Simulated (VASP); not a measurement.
**CdO in VASP: how settings move the LDA relaxation**

The LDA relaxation of zincblende CdO is repeated with altered inputs. Which of them can be trusted? This is a trial cell built on a prototype, not taken from a measured structure, and it needn't be the compound's ground state.

The runs shown are made with VASP 6.6.1. PAW datasets, plane waves. Computed, not measured; no magnetism was allowed, and the structure may never have been made.

## (1) The cell

The cell comes from an earlier relaxation with PBE in another program.

It is cubic, F-43m (No. 216); a = 5.134 Å in the conventional setting, 16.91 Å³ an atom. Near Cd stand 4 O at 2.22 Å; near O stand 4 Cd at 2.22 Å.

As a file:

```xyz
2
Lattice="0.0000 2.5669 2.5669 2.5669 0.0000 2.5669 2.5669 2.5669 0.0000" Properties=species:S:1:pos:R:3 pbc="T T T"
Cd    0.0000    0.0000    0.0000
O     1.2835    1.2835    1.2835
```

The LDA run on sound settings gave: energy (σ→0) -9.1662 eV, final volume 15.722 Å³/atom.

## (2) Altered input 1

Input file INCAR:

```
SIGMA = 0.020000
EDIFF = 1.00e-07
EDIFFG = -5.00e-03
GGA = CA
PREC = Accurate
IBRION = 2
ISIF = 3
ISMEAR = -1
NBANDS = 16
NELM = 120
NSW = 40
LASPH = .TRUE.
LCHARG = .FALSE.
LWAVE = .FALSE.
LREAL = .FALSE.
ENCUT = 600
```

Input file KPOINTS:

```
KPOINTS created by Atomic Simulation Environment
0
Gamma
8 8 8
0 0 0
```

Input file POSCAR:

```
Cd O
 1.0000000000000000
     0.0000000000000000    2.5669206897736205    2.5669206897736205
     2.5669206897736205    0.0000000000000000    2.5669206897736205
     2.5669206897736205    2.5669206897736205    0.0000000000000000
 Cd  O
   1   1
Cartesian
  0.0000000000000000  0.0000000000000000 -0.0000000000000000
  1.2834603448868100  1.2834603448868100  1.2834603448868100
```

The run uses the recommended LDA PAW datasets (18 valence electrons a neutral cell).

Started as:

```bash
$ mpirun -np 1 vasp_std
```

Standard output, without the iteration lines:

```text
POSCAR found type information on POSCAR CdO
 POSCAR found :  2 types and       2 ions
 LDA part: xc-table for (Slater(with rela. corr.)+CA(PZ))
 , standard interpolation
 POSCAR, INCAR and KPOINTS ok, starting setup
 FFT: planning ... GRIDC
 FFT: planning ... GRID_SOFT
 FFT: planning ... GRID
 WAVECAR not read
 entering main loop
 curvature:   0.00 expect dE= 0.000E+00 dE for cont linesearch  0.000E+00
 search vector abs. value=  0.171E+00
 bond charge predicted
 trial-energy change:   -0.038797  1 .order   -0.030460   -0.170619    0.109699
 bond charge predicted
 curvature:  -0.30 expect dE=-0.415E-07 dE for cont linesearch -0.415E-07
 trial: gam=-0.00090 g(F)=  0.464E-46 g(S)=  0.138E-06 ort = 0.153E-03 (trialstep = 0.930E+00)
 search vector abs. value=  0.100E-09
 reached required accuracy - stopping structural energy minimisation
```

OSZICAR:

```text
N       E                     dE             d eps       ncg     rms          rms(c)
DAV:   1     0.124258431480E+03    0.12426E+03   -0.10570E+04   968   0.122E+03
DAV:   2    -0.666026237789E+01   -0.13092E+03   -0.12054E+03  1056   0.295E+02
DAV:   3    -0.109833830710E+02   -0.43231E+01   -0.43146E+01  1128   0.589E+01
DAV:   4    -0.109971209754E+02   -0.13738E-01   -0.13738E-01  1112   0.333E+00
DAV:   5    -0.109971773426E+02   -0.56367E-04   -0.56367E-04  1160   0.182E-01    0.107E+01
DAV:   6    -0.927742134280E+01    0.17198E+01   -0.56122E+00  1256   0.392E+01    0.862E+00
DAV:   7    -0.915024053219E+01    0.12718E+00   -0.87118E-01   928   0.903E+00    0.444E+00
DAV:   8    -0.911675945425E+01    0.33481E-01   -0.18849E-01   968   0.341E+00    0.649E-01
DAV:   9    -0.911266613462E+01    0.40933E-02   -0.93448E-03  1024   0.862E-01    0.158E-01
DAV:  10    -0.911258452437E+01    0.81610E-04   -0.16041E-03   984   0.373E-01    0.556E-02
DAV:  11    -0.911260864161E+01   -0.24117E-04   -0.10437E-04  1144   0.105E-01    0.342E-02
DAV:  12    -0.911259833221E+01    0.10309E-04   -0.29232E-05   968   0.499E-02    0.101E-02
DAV:  13    -0.911259832899E+01    0.32210E-08   -0.12512E-06  1064   0.135E-02    0.362E-03
DAV:  14    -0.911259820867E+01    0.12032E-06   -0.29251E-07  1056   0.448E-03    0.421E-04
DAV:  15    -0.911259820563E+01    0.30427E-08   -0.50183E-09   488   0.564E-04
   1 F= -.91125982E+01 E0= -.91125050E+01  d E =-.911260E+01
       N       E                     dE             d eps       ncg     rms          rms(c)
DAV:   1    -0.117495933653E+02   -0.26370E+01   -0.41486E+01  1048   0.812E+01    0.112E+01
DAV:   2    -0.931798592398E+01    0.24316E+01   -0.58649E+00  1056   0.323E+01    0.277E+00
DAV:   3    -0.918026024595E+01    0.13773E+00   -0.32187E-01  1208   0.109E+01    0.265E+00
DAV:   4    -0.915957662612E+01    0.20684E-01   -0.47872E-02   992   0.204E+00    0.156E+00
DAV:   5    -0.915136624905E+01    0.82104E-02   -0.64007E-03   960   0.835E-01    0.134E-01
DAV:   6    -0.915139227547E+01   -0.26026E-04   -0.11189E-03  1104   0.360E-01    0.106E-01
DAV:   7    -0.915138792938E+01    0.43461E-05   -0.17895E-05  1032   0.417E-02    0.604E-02
DAV:   8    -0.915139534485E+01   -0.74155E-05   -0.16180E-05  1056   0.429E-02    0.167E-02
DAV:   9    -0.915139530084E+01    0.44009E-07   -0.77101E-07  1048   0.793E-03
   2 F= -.91513953E+01 E0= -.91513113E+01  d E =-.387971E-01
       N       E                     dE             d eps       ncg     rms          rms(c)
DAV:   1    -0.947596004374E+01   -0.32456E+00   -0.52438E+00  1024   0.307E+01    0.425E+00
DAV:   2    -0.920171817565E+01    0.27424E+00   -0.73045E-01  1032   0.102E+01    0.151E+00
DAV:   3    -0.917604714468E+01    0.25671E-01   -0.54140E-02  1256   0.411E+00    0.158E+00
DAV:   4    -0.917220890699E+01    0.38382E-02   -0.62079E-03   976   0.740E-01    0.100E+00
DAV:   5    -0.917074730329E+01    0.14616E-02   -0.75549E-04   984   0.335E-01    0.922E-02
DAV:   6    -0.917074215109E+01    0.51522E-05   -0.16675E-04  1056   0.139E-01    0.346E-02
DAV:   7    -0.917074296733E+01   -0.81624E-06   -0.15186E-05  1008   0.387E-02    0.797E-03
DAV:   8    -0.917074294673E+01    0.20602E-07   -0.23603E-07  1112   0.639E-03
   3 F= -.91707429E+01 E0= -.91706562E+01  d E =-.581447E-01
```

Parts of OUTCAR:

```text
k-points           NKPTS =     29   k-points in BZ     NKDIM =     29   number of bands    NBANDS=     16

   NELECT =      18.0000    total number of electrons

   dimension x,y,z NGX =    30 NGY =   30 NGZ =   30
   dimension x,y,z NGXF=    60 NGYF=   60 NGZF=   60

  energy-cutoff  :      600.00
  volume of cell :       31.44
      direct lattice vectors                 reciprocal lattice vectors
     0.000000000  2.505188817  2.505188817    -0.199585754  0.199585754  0.199585754
     2.505188817  0.000000000  2.505188817     0.199585754 -0.199585754  0.199585754
     2.505188817  2.505188817  0.000000000     0.199585754  0.199585754 -0.199585754

 k-points in reciprocal lattice and weights: KPOINTS created by Atomic Simulation Env
   0.00000000  0.00000000  0.00000000       0.002
   0.12500000  0.00000000  0.00000000       0.016
   0.25000000  0.00000000  0.00000000       0.016
   0.37500000  0.00000000  0.00000000       0.016
   0.50000000  0.00000000  0.00000000       0.008
   0.12500000  0.12500000  0.00000000       0.012
   0.25000000  0.12500000  0.00000000       0.047
   0.37500000  0.12500000  0.00000000       0.047
[... 21 more k-points ...]

 E-fermi :   0.4151

 k-point     1 :       0.0000    0.0000    0.0000
  band No.  band energies     occupation
      1     -16.4701      2.00000
      2      -6.8001      2.00000
      3      -6.8001      2.00000
      4      -6.8001      2.00000
      5      -5.7457      2.00000
      6      -5.7457      2.00000
      7      -0.0143      2.00000
      8       0.3997      1.36709
      9       0.3997      1.36709
     10       0.3997      1.36709
     11      12.6605      0.00000
     12      12.6605      0.00000
     13      12.6605      0.00000
     14      17.8416      0.00000
     15      18.2379      0.00000
     16      18.2379      0.00000

 k-point     2 :       0.1250    0.0000    0.0000
  band No.  band energies     occupation
      1     -16.4213      2.00000
      2      -6.7557      2.00000
      3      -6.7478      2.00000
      4      -6.7478      2.00000
      5      -5.7523      2.00000
      6      -5.7523      2.00000
      7      -0.7953      2.00000
      8       0.2995      1.99385
      9       0.2995      1.99385
     10       1.2237      0.00000
     11      11.3237      0.00000
     12      12.7440      0.00000
     13      12.7440      0.00000
     14      16.8257      0.00000
     15      17.7254      0.00000
     16      17.7254      0.00000

 k-point     3 :       0.2500    0.0000    0.0000
  band No.  band energies     occupation
      1     -16.3054      2.00000
      2      -6.6391      2.00000
      3      -6.6391      2.00000
      4      -6.5350      2.00000
      5      -5.7389      2.00000
      6      -5.7389      2.00000
      7      -1.9496      2.00000
      8       0.0485      2.00000
      9       0.0485      2.00000
     10       2.4612      0.00000
     11       9.2312      0.00000
     12      12.7649      0.00000
     13      12.7649      0.00000
     14      15.8741      0.00000
     15      17.5144      0.00000
     16      17.5144      0.00000

[... the tables of k-points 4 to 29 left out ...]

  Total       -0.0013805     -0.0013805     -0.0013805     -0.0000000      0.0000000     -0.0000000
  in kB       -0.0703394     -0.0703394     -0.0703394     -0.0000000      0.0000000     -0.0000000
  external PRESSURE =      -0.0703394 kB  Pullay stress =       0.0000000 kB

 POSITION                                       TOTAL-FORCE (eV/Angst)
 -----------------------------------------------------------------------------------
      0.00000      0.00000      0.00000         0.000000      0.000000      0.000000
      1.25259      1.25259      1.25259        -0.000000     -0.000000     -0.000000
 -----------------------------------------------------------------------------------
    total drift:                                0.000000      0.000000      0.000000

  FREE ENERGIE OF THE ION-ELECTRON SYSTEM (eV)
  ---------------------------------------------------
  free  energy   TOTEN  =        -9.1707429467 eV

  energy  without entropy=       -9.1705694489  energy(sigma->0) =       -9.17065620
```

CONTCAR

```
Cd O
   1.00000000000000
     0.0000000000000000    2.5051888171889152    2.5051888171889152
     2.5051888171889152    0.0000000000000000    2.5051888171889152
     2.5051888171889152    2.5051888171889152    0.0000000000000000
  Cd              O
     1     1
Direct
     0.0000000000000000    0.0000000000000000    0.0000000000000000
     0.2500000000000000    0.2500000000000000    0.2500000000000000

  0.00000000E+00  0.00000000E+00  0.00000000E+00
  0.00000000E+00  0.00000000E+00  0.00000000E+00
```

Wall time 44 s (1 MPI rank of Intel Xeon Platinum 8488C, shared host); peak memory 0.17 GiB.

The path of the relaxation:

```tsv
step	energy change (meV/atom)	largest force (eV/Å)	pressure (GPa)	volume (Å³/atom)
1	0.0	0.0000	-7.27	16.914
2	-19.4	0.0000	5.24	15.103
3	-29.1	0.0000	-0.01	15.722
```

Changed: ENCUT = 600. The run ends normally. Against the reference the energy moves by -2.2 meV/atom. Fewer plane waves can only raise the energy, and the lower cutoff does lie higher.

## (3) Comparison

| run | changed | ending | energy change (meV/atom) | volume (Å³/atom) | electronic steps | time | usable |
| --- | --- | --- | --- | --- | --- | --- | --- |
| ref. | – | converged | 0 | 15.722 | – | – | yes |
| 1 | ENCUT = 600 | converged | -2.2 | 15.722 | 32 | 44 s | yes |

The altered input gave usable results. «ENCUT = 600» moves the energy by -2.2 meV/atom.
